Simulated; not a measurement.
Theory: DFT PBE, scalar-relativistic, plane waves, PAW. Several structures of InSbTe3 were relaxed, and the powder pattern of one of them was computed from 10° to 70° in 2θ (λ = 1.5406 Å; lines under 1 % are left out).

Cu Kα1 powder pattern (kinematic, no thermal factors).
2θ (°) (relative intensity): 16.82 (8), 23.73 (7), 25.21 (17), 25.35 (3), 29.23 (100), 35.00 (8), 41.73 (38), 41.90 (36), 42.64 (1), 42.89 (2), 45.29 (4), 49.38 (3), 49.46 (3), 49.61 (2), 51.76 (20), 52.05 (5), 55.57 (2), 57.97 (1), 60.62 (12), 61.39 (5), 66.59 (2), 66.96 (3), 68.58 (17), 68.82 (13)

**Question.** Which structure gives it?
A.

```
In Sb Te
1.0
     5.81465    0.00000    0.00000
     0.00000    5.81465    0.00000
     0.00000    0.00000    5.81465
In Sb Te
1 1 3
Direct
  0.50000 0.50000 0.50000
  0.00000 0.00000 0.00000
  0.50000 0.00000 0.00000
  0.00000 0.50000 0.00000
  0.00000 0.00000 0.50000
```

B.

```
In Sb Te
1.0
     4.32544    0.00000    0.00000
    -2.16272    3.74594    0.00000
     0.00000    0.00000   10.53344
In Sb Te
1 1 3
Cartesian
  0.0000 0.0000 2.0134
  2.1627 1.2486 8.5891
  0.0000 2.4973 0.0500
  2.1627 1.2486 3.5139
  0.0000 0.0000 6.9005
```

C.

```
In Sb Te
1.0
     6.43688    0.00000    0.00000
    -3.21844    5.57450    0.00000
     0.00000    0.00000    5.64370
In Sb Te
1 1 3
Cartesian
  0.0000 0.0000 2.8219
  0.0000 0.0000 0.0000
  3.2184 0.0000 2.8219
  -1.6092 2.7873 2.8219
  1.6092 2.7873 2.8219
```

**Answer.** B. Its strongest line, at 2θ = 29.23°, has d = λ/(2 sin θ) = 3.053 Å and is the (1 0 2) reflection of the conventional P3m1 cell with a = 4.325 Å, c = 10.533 Å. The others have their strongest lines at 30.7° (A); 32.1° (C).

The cells needn't be stable.
